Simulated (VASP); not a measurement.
CaBeBC:

```
Ca Be B C
1.0
     3.30873    0.00000    0.00000
    -1.65436    2.86544    0.00000
     0.00000    0.00000    5.13044
Ca Be B C
1 1 1 1
Direct
  0.33333 0.66667 0.52855
  0.00000 0.00000 0.97873
  0.66667 0.33333 0.14802
  0.66667 0.33333 0.86833
```

The cell was built by a generator and needn't be a form met in nature.

| Quantity | Value |
| --- | --- |
| Program | VASP 6.6.1 |
| Task | relaxation of cell and atoms |
| Functional | PBE |
| Dispersion | D2 |
| Potentials or basis | VASP PAW PBE potentials, release 64 (Ca_sv, Be, B, C) |
| Cutoff | 600 eV |
| k mesh | 7 × 7 × 4 |
| Occupations | fermi-dirac, width 0.05 eV |
| Spin | no spin polarisation |

At the start: pressure -3.1 GPa; volume 12.16 Å³/atom.

Question: Where does the relaxation end?

Answer: Over 10 steps the energy falls by 4.6 meV/atom and the volume is 11.77 Å³/atom (-3.2 %); space group P3m1 (No. 156, to 0.05 Å).

Step by step:
```csv
step,energy change (eV),largest force (eV/Å),pressure (GPa),volume (Å³)
1,0.0000,0.1862,-3.13,48.64
2,-0.0109,0.7356,1.17,46.99
3,-0.0133,0.4770,-0.16,47.47
4,-0.0131,0.4821,0.49,46.55
5,-0.0181,0.0356,0.13,47.02
6,-0.0183,0.0232,0.02,47.06
7,-0.0183,0.0193,-0.08,47.10
8,-0.0183,0.0408,0.01,47.08
9,-0.0183,0.0134,-0.03,47.09
10,-0.0183,0.0070,-0.01,47.07
```

Final structure:
```
Ca Be B C
1.0
     3.26022    0.00000    0.00000
    -1.63010    2.82343    0.00000
     0.00000    0.00000    5.11403
Ca Be B C
1 1 1 1
Direct
  0.33333 0.66667 0.52818
  0.00000 0.00000 0.98027
  0.66667 0.33333 0.14731
  0.66667 0.33333 0.86787
```

Caveat: atom-pairwise D2, TS and ULG terms overbind metals; pairwise dispersion overbinds metals, which lowers pressure and volume.

Time and hardware: the PBE+D2 cell relaxation behind this (4 atoms in its input) took 2.6 min of wall time on one MPI rank of Intel Xeon Platinum 8488C (Sapphire Rapids). Launch command: `mpirun -np 1 vasp_std > vasp.out`. The host was shared with other jobs, which can slow a run.
